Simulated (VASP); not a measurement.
# Ta3N4 (a cell with a defect) in VASP: relaxation of cell and atoms with LDA

Aim: the relaxation of cell and atoms of Ta3N4 (a cell with a defect) with LDA.

Program: VASP 6.6.1. These are calculated values, not measurements. Logs are shortened: lines on timing, memory, paths and dates and some standing lists are left out, and cuts for length are marked.

### 1 The crystal as given

The cell holds a defect, 7 atoms: a = 4.400 Å, b = 4.400 Å, c = 4.400 Å, α = 90.00°, β = 90.00°, γ = 90.00°.

The cell was built by a generator and needn't be a form met in nature.

### 2 Relaxation of cell and atoms, LDA

INCAR reads:

```
SYSTEM = Ta3N4
PREC = Accurate
ENCUT = 600
EDIFF = 1E-6
ISMEAR = 1
SIGMA = 0.2
LREAL = .FALSE.
LASPH = .TRUE.
NELM = 80
ALGO = Normal
ISIF = 3
LWAVE = .FALSE.
LCHARG = .FALSE.
GGA = CA
IBRION = 2
NSW = 40
EDIFFG = -0.02
KPAR = 4
```

KPOINTS reads:

```
Automatic mesh
0
G
  10 10 10
  0 0 0
```

POSCAR reads:

```
Ta3N4
1.0
    4.4000000000      0.0000000000      0.0000000000
    0.0000000000      4.4000000000      0.0000000000
    0.0000000000      0.0000000000      4.4000000000
Ta N
3 4
Direct
    0.0000000000      0.5000000000      0.5000000000
    0.5000000000      0.0000000000      0.5000000000
    0.5000000000      0.5000000000      0.0000000000
    0.5000000000      0.5000000000      0.5000000000
    0.5000000000      0.0000000000      0.0000000000
    0.0000000000      0.5000000000      0.0000000000
    0.0000000000      0.0000000000      0.5000000000
```

Potentials or basis: VASP PAW LDA potentials, release 64 (Ta_pv, N).

Command:

```bash
$ cat potpaw_LDA.64/Ta_pv/POTCAR potpaw_LDA.64/N/POTCAR > POTCAR
$ mpirun -np 4 vasp_std > vasp.out
```

OUTCAR:

```text
SYSTEM = Ta3N4
   PREC = Accurate
   ENCUT = 600
   EDIFF = 1E-6
   ISMEAR = 1
   LREAL = .FALSE.
   LASPH = .TRUE.
   NELM = 80
   ISIF = 3
   GGA = CA
   IBRION = 2
   NSW = 40
   EDIFFG = -0.02

 ion  position               nearest neighbor table
   1  0.000  0.500  0.500-   4 2.20   6 2.20   7 2.20   6 2.20   7 2.20   4 2.20   3 3.11   2 3.11
                             2 3.11   2 3.11   3 3.11   3 3.11   3 3.11   2 3.11
   2  0.500  0.000  0.500-   4 2.20   5 2.20   7 2.20   5 2.20   4 2.20   7 2.20   3 3.11   1 3.11
                             3 3.11   1 3.11   3 3.11   1 3.11   3 3.11   1 3.11
   3  0.500  0.500  0.000-   4 2.20   5 2.20   6 2.20   4 2.20   5 2.20   6 2.20   2 3.11   2 3.11
                             2 3.11   1 3.11   2 3.11   1 3.11   1 3.11   1 3.11
   4  0.500  0.500  0.500-   1 2.20   2 2.20   3 2.20   3 2.20   2 2.20   1 2.20
   5  0.500  0.000  0.000-   2 2.20   3 2.20   2 2.20   3 2.20
   6  0.000  0.500  0.000-   1 2.20   3 2.20   1 2.20   3 2.20
   7  0.000  0.000  0.500-   1 2.20   2 2.20   1 2.20   2 2.20

  LATTYP: Found a simple cubic cell.
 ALAT       =     4.4000000000

  Lattice vectors:

 A1 = (   4.4000000000,   0.0000000000,   0.0000000000)
 A2 = (   0.0000000000,   4.4000000000,   0.0000000000)
 A3 = (   0.0000000000,   0.0000000000,   4.4000000000)

Analysis of symmetry for initial positions (statically):
=====================================================================
 Subroutine PRICEL returns:
 Original cell was already a primitive cell.

 Routine SETGRP: Setting up the symmetry group for a
 simple cubic supercell.

 Subroutine GETGRP returns: Found 48 space group operations
 (whereof 48 operations were pure point group operations)
 out of a pool of 48 trial point group operations.

The static configuration has the point symmetry O_h .

Analysis of symmetry for dynamics (positions and initial velocities):
=====================================================================
 Subroutine PRICEL returns:
 Original cell was already a primitive cell.

 Routine SETGRP: Setting up the symmetry group for a
 simple cubic supercell.

 Subroutine GETGRP returns: Found 48 space group operations
 (whereof 48 operations were pure point group operations)
 out of a pool of 48 trial point group operations.

The dynamic configuration has the point symmetry O_h .

 Subroutine INISYM returns: Found 48 space group operations
 (whereof 48 operations are pure point group operations),
 and found     1 'primitive' translations

----------------------------------------------------------------------------------------

                                     Primitive cell

  volume of cell :      85.1840

  direct lattice vectors                    reciprocal lattice vectors
     4.400000000  0.000000000  0.000000000     0.227272727  0.000000000  0.000000000
     0.000000000  4.400000000  0.000000000     0.000000000  0.227272727  0.000000000
     0.000000000  0.000000000  4.400000000     0.000000000  0.000000000  0.227272727

  length of vectors
     4.400000000  4.400000000  4.400000000     0.227272727  0.227272727  0.227272727

  position of ions in fractional coordinates (direct lattice)
     0.000000000  0.500000000  0.500000000
     0.500000000  0.000000000  0.500000000
     0.500000000  0.500000000  0.000000000
     0.500000000  0.500000000  0.500000000
     0.500000000  0.000000000  0.000000000
     0.000000000  0.500000000  0.000000000
     0.000000000  0.000000000  0.500000000

  ion indices of the primitive-cell ions
   primitive index   ion index
                 1           1
                 2           2
                 3           3
                 4           4
                 5           5
                 6           6
                 7           7

----------------------------------------------------------------------------------------

 KPOINTS: Automatic mesh

Automatic generation of k-mesh.
 Grid dimensions read from file:
 generate k-points for:   10   10   10

 Generating k-lattice:

  Cartesian coordinates                     Fractional coordinates (reciprocal lattice)
     0.022727273  0.000000000  0.000000000     0.100000000  0.000000000  0.000000000
     0.000000000  0.022727273  0.000000000     0.000000000  0.100000000  0.000000000
     0.000000000  0.000000000  0.022727273     0.000000000  0.000000000  0.100000000

  Length of vectors
     0.022727273  0.022727273  0.022727273

  Shift w.r.t. Gamma in fractional coordinates (k-lattice)
     0.000000000  0.000000000  0.000000000

 Subroutine IBZKPT returns following result:
 ===========================================

 Found     56 irreducible k-points:

 Following reciprocal coordinates:
            Coordinates               Weight
  0.000000  0.000000  0.000000      1.000000
  0.100000  0.000000  0.000000      6.000000
  0.200000  0.000000  0.000000      6.000000
  0.300000  0.000000  0.000000      6.000000
  0.400000  0.000000  0.000000      6.000000
  0.500000  0.000000  0.000000      3.000000
[... 16 lines left out ...]
  0.200000  0.100000  0.100000     24.000000
  0.300000  0.100000  0.100000     24.000000
 [... further k-points ...]
   k-points           NKPTS =     56   k-points in BZ     NKDIM =     56   number of bands    NBANDS=     31
   number of dos      NEDOS =    301   number of ions     NIONS =      7
   total plane-waves  NPLWV =  46656
   dimension x,y,z NGX =    36 NGY =   36 NGZ =   36
   dimension x,y,z NGXF=    72 NGYF=   72 NGZF=   72
   ions per type =               3   4
   NGX,Y,Z   is equivalent  to a cutoff of  13.60, 13.60, 13.60 a.u.
   NGXF,Y,Z  is equivalent  to a cutoff of  27.20, 27.20, 27.20 a.u.
 SYSTEM =  Ta3N4
   PREC   = accura    normal or accurate (medium, high low for compatibility)
   ISTART =      0    job   : 0-new  1-cont  2-samecut
   ICHARG =      2    charge: 1-file 2-atom 10-const
   ISPIN  =      1    spin polarized calculation?
   LNONCOLLINEAR =      F non collinear calculations
   LSORBIT =      F    spin-orbit coupling
   LASPH  =      T    aspherical Exc in radial PAW
   ENCUT  =  600.0 eV  44.10 Ry    6.64 a.u.   8.79  8.79  8.79*2*pi/ulx,y,z
   NELM   =     80;   NELMIN=  2; NELMDL= -5     # of ELM steps
   EDIFF  = 0.1E-05   stopping-criterion for ELM
   LREAL  =      F    real-space projection
   EDIFFG = -.2E-01   stopping-criterion for IOM
   NSW    =     40    number of steps for IOM
   IBRION =      2    ionic relax: 0-MD 1-quasi-New 2-CG
   NFREE  =      1    steps in history (QN), initial steepest desc. (CG)
   ISIF   =      3    stress and relaxation
   ISYM   =      2    0-nonsym 1-usesym 2-fastsym
   POTIM  = 0.5000    time-step for ionic-motion
   TEBEG  =    0.0;   TEEND  =   0.0 temperature during run
   PSTRESS=    0.0 pullay stress
   NELECT =      53.0000    total number of electrons
   NUPDOWN=      -1.0000    fix difference up-down
   EMIN   =  10.00;   EMAX   =-10.00  energy-range for DOS
   EFERMI =   0.00;   METHOD = LEGACY
   ISMEAR =     1;   SIGMA  =   0.20  broadening in eV -4-tet -1-fermi 0-gaus
   EFERMI_NEDOS =   21; number of points for ismear=-14 and -15
   IALGO  =     38    algorithm
   IMIX   =      4    mixing-type and parameters
     AMIX     =   0.40;   BMIX     =  1.00
     AMIX_MAG =   1.60;   BMIX_MAG =  1.00
  volume/ion in A,a.u.               =      12.17        82.12
  Fermi-wavevector in a.u.,A,eV,Ry     =   1.397593  2.641068 26.575807  1.953267
  Thomas-Fermi vector in A             =   2.520834
   LORBIT       =      0    0 simple, 1 ext, 2 COOP (PROOUT), +10 PAW based schemes
   GGA     = CA    functional components
   LHFCALC =     F    Hartree Fock is set to
   AEXX    =    0.0000 exact exchange contribution
   IVDW    =     0    specifies the selected vdW correction
   LEPSILON=     F    determine dielectric tensor
   LRPA    =     F    only Hartree local field effects (RPA)
 conjugate gradient relaxation of ions
 non-spin polarized calculation
 Methfessel and Paxton  Order N= 1 SIGMA  =   0.20
  energy-cutoff  :      600.00
  volume of cell :       85.18
 maximum number of plane-waves:      2897
 NGX is ok and might be reduce to    36
   NGX = 17   NGY = 17   NGZ = 17

--------------------------------------- Ionic step        1  -------------------------------------------

 number of electron      53.0000021 magnetization

 Free energy of the ion-electron system (eV)
  ---------------------------------------------------
  ext. energy  EPLUGINS =         0.00000000
  ---------------------------------------------------
  free energy    TOTEN  =       -82.23122462 eV

  energy without entropy =      -82.22228898  energy(sigma->0) =      -82.22824608

------------------------ aborting loop because EDIFF is reached ----------------------------------------

  FORCE on cell =-STRESS in cart. coord.  units (eV):
  Direction    XX          YY          ZZ          XY          YZ          ZX
  --------------------------------------------------------------------------------------
  -------------------------------------------------------------------------------------
  Total      -16.2532601    -16.2532601    -16.2532601     -0.0000000      0.0000000     -0.0000000
  in kB     -305.6983105   -305.6983105   -305.6983105     -0.0000000      0.0000000     -0.0000000
  external PRESSURE =    -305.6983105 kB  Pullay stress =       0.0000000 kB
[... 26 lines left out ...]
  energy  without entropy=      -82.2222889824  energy(sigma->0) =      -82.22824608

--------------------------------------- Ionic step        2  -------------------------------------------

 number of electron      52.9999991 magnetization

 E-fermi :  10.1774     XC(G=0): -14.3065

 val. band max:       10.1663115881   @ k =   0.5000   0.1000   0.1000
 cond. band min:      10.1917122413   @ k =   0.3000   0.3000   0.3000
 fundamental gap:      0.0254006532
 Fermi energy:        10.1774059751

 k-point     1 :       0.0000    0.0000    0.0000
  band No.  band energies     occupation
      1     -26.2427      2.00000
      2     -26.2427      2.00000
      3     -26.2427      2.00000
      4     -24.9770      2.00000
      5     -24.9770      2.00000
      6     -24.9770      2.00000
[... 927 lines left out ...]
  energy  without entropy=      -83.1584006268  energy(sigma->0) =      -83.16382517

--------------------------------------- Ionic step        5  -------------------------------------------

 number of electron      52.9999996 magnetization

 Free energy of the ion-electron system (eV)
  ---------------------------------------------------
  ext. energy  EPLUGINS =         0.00000000
  ---------------------------------------------------
  free energy    TOTEN  =       -83.16716984 eV

  energy without entropy =      -83.15907531  energy(sigma->0) =      -83.16447167

 E-fermi :   7.3210     XC(G=0): -12.9764

 val. band max:        7.3205496436   @ k =   0.5000   0.3000   0.3000
 cond. band min:       7.3243669880   @ k =   0.4000   0.3000   0.3000
 fundamental gap:      0.0038173444
 Fermi energy:         7.3210473951

 k-point     1 :       0.0000    0.0000    0.0000
  band No.  band energies     occupation
      1     -28.7638      2.00000
      2     -28.7638      2.00000
      3     -28.7638      2.00000
      4     -28.1567      2.00000
      5     -28.1567      2.00000
      6     -28.1567      2.00000
[... 841 lines left out ...]
  FREE ENERGIE OF THE ION-ELECTRON SYSTEM (eV)
  ---------------------------------------------------
  free  energy   TOTEN  =       -83.1671698443 eV

  energy  without entropy=      -83.1590753145  energy(sigma->0) =      -83.16447167

 reached required accuracy - stopping structural energy minimisation
```

Wall time 97 s (4 MPI ranks of Intel Xeon 6975P-C (Granite Rapids), shared host); peak memory 0.27 GiB.

What came out:

- Free energy: -83.1672 eV
- Relaxed volume: 10.90 Å³/atom
- Relaxed cell: a = 4.241 Å, b = 4.241 Å, c = 4.241 Å, α = 90.00°, β = 90.00°, γ = 90.00°
- Space group after relaxing (to 0.05 Å): Pm-3m (No. 221)
- Energy gained by relaxing: 133.7 meV/atom
- Ionic steps: 5
- Pressure after relaxing: -0.1 GPa
- Band gap on the k mesh: none (metal or under the smearing width)

The path:
```
step  energy change (eV)  largest force (eV/Å)  pressure (GPa)  volume (Å³)
   1              0.0000                0.0000          -30.57        85.18
   2              5.2743                0.0000          148.44        59.65
   3             -0.9279                0.0000           -3.40        77.05
   4             -0.9353                0.0000           -0.96        76.51
   5             -0.9359                0.0000           -0.06        76.30
```

Final structure:
```
CELL_PARAMETERS angstrom
4.24144 0.00000 0.00000
0.00000 4.24144 0.00000
0.00000 0.00000 4.24144
ATOMIC_POSITIONS crystal
Ta 0.00000 0.50000 0.50000
Ta 0.50000 0.00000 0.50000
Ta 0.50000 0.50000 0.00000
N 0.50000 0.50000 0.50000
N 0.50000 0.00000 0.00000
N 0.00000 0.50000 0.00000
N 0.00000 0.00000 0.50000
```

Levels at points of the mesh, in eV from the Fermi level:
```csv
k point,band 23,band 24,band 25,band 26,band 27,band 28,band 29,band 30
"(0.00, 0.00, 0.00)",-2.58,-2.58,-2.58,-1.45,-1.45,-1.45,0.57,0.57
"(0.50, 0.00, 0.00)",-2.89,-2.80,-2.80,-2.71,-0.39,1.13,1.13,1.29
"(0.50, 0.50, 0.00)",-4.51,-4.51,-0.86,0.93,1.28,1.63,1.63,1.87
"(0.50, 0.50, 0.50)",-6.71,-1.96,-1.96,2.71,2.71,2.71,2.94,2.94
```
